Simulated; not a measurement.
# HRu20 slab: levels of theory, part 2 of 2

Aim: for HRu20 slab, compare levels of theory; the runs are relaxing the atoms, phonons and single point.

DFT PBE, scalar-relativistic, plane waves, PAW, and further levels as typed in the inputs.

### Step 4. Single point: RPBE

It takes the final geometry of step 2.

input.yaml reads:

```yaml
crystal:
  lattice:
    - [5.412, 0.0, 0.0]
    - [2.706, 4.6869294853, 0.0]
    - [0.0, 0.0, 24.564]
  atoms:
    - { symbol: Ru, position: [0.0, 0.0, 0.3256798567] }
    - { symbol: Ru, position: [0.5, 0.0, 0.3256798567] }
    - { symbol: Ru, position: [0.0, 0.5, 0.3256798567] }
    - { symbol: Ru, position: [0.5, 0.5, 0.3256798567] }
    - { symbol: Ru, position: [-0.1666666667, 0.3333333333, 0.4128399284] }
    - { symbol: Ru, position: [0.3333333333, 0.3333333333, 0.4128399284] }
    - { symbol: Ru, position: [-0.1666666667, 0.8333333333, 0.4128399284] }
    - { symbol: Ru, position: [0.3333333333, 0.8333333333, 0.4128399284] }
    - { symbol: Ru, position: [0.0, 0.0, 0.5] }
    - { symbol: Ru, position: [0.5, 0.0, 0.5] }
    - { symbol: Ru, position: [0.0, 0.5, 0.5] }
    - { symbol: Ru, position: [0.5, 0.5, 0.5] }
    - { symbol: Ru, position: [-0.1665209501, 0.3330419002, 0.587853128] }
    - { symbol: Ru, position: [0.3333333333, 0.3333333333, 0.5877677635] }
    - { symbol: Ru, position: [-0.1665209501, 0.8334790499, 0.587853128] }
    - { symbol: Ru, position: [0.3330419002, 0.8334790499, 0.587853128] }
    - { symbol: Ru, position: [0.0, 0.0, 0.672061879] }
    - { symbol: Ru, position: [0.5045743129, -0.0091486259, 0.6735274203] }
    - { symbol: Ru, position: [-0.0091486259, 0.5045743129, 0.6735274203] }
    - { symbol: Ru, position: [0.5045743129, 0.5045743129, 0.6735274203] }
    - { symbol: H, position: [0.3333333333, 0.3333333333, 0.7143863258] }
scf:
  occupations: { method: gaussian, width: 0.1 }
output:
  forces: true
hamiltonian:
  xc: rpbe
kpoints:
  mp_grid: { grid: [8, 8, 1] }
efield:
  axis: 3
  dipole_correction: true
```

Command:

```console
> dft run input.yaml --threads 4 --pin off --max-ram 12288MiB --backend cpu --events-out ev --progress --plain --runs-dir out
```

What it wrote, shortened:

```text
Warning: RAYON_NUM_THREADS=4 ignored (pool sized by the plan → 4); use --threads N
[...]
Pseudopotentials: kind: paw
Pseudopotential: Ru, paw, valence charge 16, recommended cutoff 420 eV (normal), Ru.paw
Pseudopotential: H, paw, valence charge 1, recommended cutoff 420 eV (normal), H.paw
Functional definition: RPBE
[...]
Crystal: 21 atoms, lattice volume = 623.082 Å³
Basis set: ecut = 420 eV, 12125 PW (Γ), exchange–correlation on 80×80×360 points (8 copies of the dense FFT grid, shifted against one another)
Bands: 193, of which v1, the nominal top of the filled ones, is band 161 counted from 1 (160 counted from 0)
Symmetry: 6 space group operations
Space group: P3m1 (ITA 156), of the structure as read, at distance tolerance 8.5e-5 Å
k-points: 10 of 64 (time reversal used)
[...]
SCF converged after 9 iterations
Free energy (F): -117728.258066 eV
[...]
E sigma→0 (E₀):  -117728.197592 eV
Entropy (-TS):   -0.120948 eV (-5.759 meV/atom)
Fermi energy:    7.660074 eV
Dipole field:    D = -0.000083 V/Å  (p = -0.000286 e·Å, saw-weighted, corrected)
Work function:   Φ+ = 4.8202 eV   Φ− = 4.8181 eV
Levels:          The Fermi level and band energies are counted from a zero that moves with the ramp; work functions are not
[...]
--- Forces (eV/Å), atoms counted from 1 ---
  atom   1  Ru     0.00000000    -0.00000000     0.36452727
  atom   2  Ru     0.00000000    -0.01850852     0.39221934
  atom   3  Ru    -0.01602885     0.00925426     0.39221934
  atom   4  Ru     0.01602885     0.00925426     0.39221934
  atom   5  Ru    -0.00000000     0.00156821    -0.64236220
  atom   6  Ru    -0.00000000     0.00000000    -0.66212591
  atom   7  Ru    -0.00135811    -0.00078410    -0.64236220
  atom   8  Ru     0.00135811    -0.00078410    -0.64236220
[...]
```

Run time: 27 s. Hardware: 4 threads of Arm Neoverse V2, shared host; peak memory 2.6 GiB.

### Step 5. Single point: PBE+D3(BJ)

It takes the final geometry of step 2.

input.yaml, as its differences from that of step 4:

```diff
@@ -32,3 +32,4 @@
 hamiltonian:
-  xc: rpbe
+  xc: pbe
+  dispersion: d3bj
 kpoints:
```

Command:

```console
> dft run input.yaml --threads 4 --pin off --max-ram 12288MiB --backend cpu --events-out ev --progress --plain --runs-dir out
```

What it wrote, shortened:

```text
Warning: RAYON_NUM_THREADS=4 ignored (pool sized by the plan → 4); use --threads N
[...]
[... 4 set-up lines as earlier in the session ...]
[...]
Crystal: 21 atoms, lattice volume = 623.082 Å³
Basis set: ecut = 420 eV, 12125 PW (Γ), exchange–correlation on 80×80×360 points (8 copies of the dense FFT grid, shifted against one another)
Bands: 193, of which v1, the nominal top of the filled ones, is band 161 counted from 1 (160 counted from 0)
[... 2 set-up lines as earlier in the session ...]
k-points: 10 of 64 (time reversal used)
[...]
SCF converged after 10 iterations
Free energy (F): -117591.655116 eV
[...]
E sigma→0 (E₀):  -117591.593743 eV
Entropy (-TS):   -0.122747 eV (-5.845 meV/atom)
Fermi energy:    7.533331 eV
Dipole field:    D = 0.000387 V/Å  (p = 0.001332 e·Å, saw-weighted, corrected)
Work function:   Φ+ = 4.9799 eV   Φ− = 4.9894 eV
Levels:          The Fermi level and band energies are counted from a zero that moves with the ramp; work functions are not
[...]
--- Forces (eV/Å), atoms counted from 1 ---
  atom   1  Ru     0.00000000    -0.00000000     0.71188660
  atom   2  Ru     0.00000000    -0.01899279     0.73839972
  atom   3  Ru    -0.01644824     0.00949640     0.73839972
  atom   4  Ru     0.01644824     0.00949640     0.73839972
  atom   5  Ru    -0.00000000     0.00109914    -0.54811462
  atom   6  Ru    -0.00000000     0.00000000    -0.56675681
  atom   7  Ru    -0.00095188    -0.00054957    -0.54811462
  atom   8  Ru     0.00095188    -0.00054957    -0.54811462
[...]
```

It took 32 s on 4 threads of Arm Neoverse V2, shared host; peak memory 2.6 GiB.

### Step 6. Single point: r2SCAN

It takes the final geometry of step 2.

input.yaml, as its differences from that of step 5:

```diff
@@ -32,4 +32,3 @@
 hamiltonian:
-  xc: pbe
-  dispersion: d3bj
+  xc: r2scan
 kpoints:
```

Command:

```console
> dft run input.yaml --threads 4 --pin off --max-ram 12288MiB --backend cpu --events-out ev --progress --plain --runs-dir out
```

What it wrote, shortened:

```text
Warning: RAYON_NUM_THREADS=4 ignored (pool sized by the plan → 4); use --threads N
[...]
[... 1 set-up line as earlier in the session ...]
Pseudopotential: Ru, paw, valence charge 16, recommended cutoff 500 eV (meta_gga), Ru.paw
Pseudopotential: H, paw, valence charge 1, recommended cutoff 500 eV (meta_gga), H.paw
Functional definition: r2SCAN
[...]
Crystal: 21 atoms, lattice volume = 623.082 Å³
Basis set: ecut = 500 eV, 15665 PW (Γ), exchange–correlation on 160×160×720 points (64 copies of the dense FFT grid, shifted against one another)
Bands: 193, of which v1, the nominal top of the filled ones, is band 161 counted from 1 (160 counted from 0)
[... 2 set-up lines as earlier in the session ...]
k-points: 10 of 64 (time reversal used)
[...]
SCF converged after 9 iterations
Free energy (F): -117821.448355 eV
[...]
E sigma→0 (E₀):  -117821.391458 eV
Entropy (-TS):   -0.113793 eV (-5.419 meV/atom)
Fermi energy:    7.468609 eV
Dipole field:    D = 0.000013 V/Å  (p = 0.000046 e·Å, saw-weighted, corrected)
Work function:   Φ+ = 4.9944 eV   Φ− = 4.9947 eV
Levels:          The Fermi level and band energies are counted from a zero that moves with the ramp; work functions are not
[...]
--- Forces (eV/Å), atoms counted from 1 ---
  atom   1  Ru     0.00000000    -0.00000000     0.86322501
  atom   2  Ru     0.00000000    -0.01978281     0.89352888
  atom   3  Ru    -0.01713242     0.00989140     0.89352888
  atom   4  Ru     0.01713242     0.00989140     0.89352888
  atom   5  Ru    -0.00000000     0.00312090    -0.67751684
  atom   6  Ru    -0.00000000     0.00000000    -0.69474953
  atom   7  Ru    -0.00270278    -0.00156045    -0.67751684
  atom   8  Ru     0.00270278    -0.00156045    -0.67751684
[...]
```

Wall time 53 s (4 threads of Arm Neoverse V2, shared host); peak memory 3.8 GiB.

### Step 7. Single point: r2SCAN+rVV10

It takes the final geometry of step 2.

input.yaml, as its differences from that of step 6:

```diff
@@ -33,2 +33,3 @@
   xc: r2scan
+  dispersion: rvv10
 kpoints:
```

Command:

```console
> dft run input.yaml --threads 4 --pin off --max-ram 12288MiB --backend cpu --events-out ev --progress --plain --runs-dir out
```

What it wrote, shortened:

```text
[...]
SCF converged after 10 iterations
Free energy (F): -117789.901484 eV
[...]
E sigma→0 (E₀):  -117789.843838 eV
Entropy (-TS):   -0.115292 eV (-5.490 meV/atom)
Fermi energy:    7.416919 eV
Dipole field:    D = 0.000553 V/Å  (p = 0.001903 e·Å, saw-weighted, corrected)
Work function:   Φ+ = 5.0817 eV   Φ− = 5.0952 eV
Levels:          The Fermi level and band energies are counted from a zero that moves with the ramp; work functions are not
[...]
--- Forces (eV/Å), atoms counted from 1 ---
  atom   1  Ru     0.00000000    -0.00000000     0.93700200
  atom   2  Ru     0.00000000    -0.02000370     0.96519678
  atom   3  Ru    -0.01732372     0.01000185     0.96519678
  atom   4  Ru     0.01732372     0.01000185     0.96519678
  atom   5  Ru    -0.00000000     0.00279841    -0.65877009
  atom   6  Ru    -0.00000000     0.00000000    -0.67455305
  atom   7  Ru    -0.00242350    -0.00139921    -0.65877009
  atom   8  Ru     0.00242350    -0.00139921    -0.65877009
[...]
```

It took 69 s on 4 threads of Arm Neoverse V2, shared host; peak memory 4.4 GiB.

### Step 8. Summary of results

What follows sums up all 2 parts.

```
step         level  energy (eV)  gap on the mesh (eV)     time
   2           PBE  -117581.708                  0.00  3.1 min
   4          RPBE  -117728.198                   n/a     27 s
   5    PBE+D3(BJ)  -117591.594                   n/a     32 s
   6        r2SCAN  -117821.391                   n/a     53 s
   7  r2SCAN+rVV10  -117789.844                   n/a     69 s
```

Totals of different systems or levels have different zeros; only balanced differences at one level mean anything.

```
            quantity                value
local modes (step 3)  775, 775, 1082 cm⁻¹
```

In words: The modes of step 3 move 1 of the 21 atoms alone, the rest held, so they are local, harmonic estimates and the soft ones are least sound.
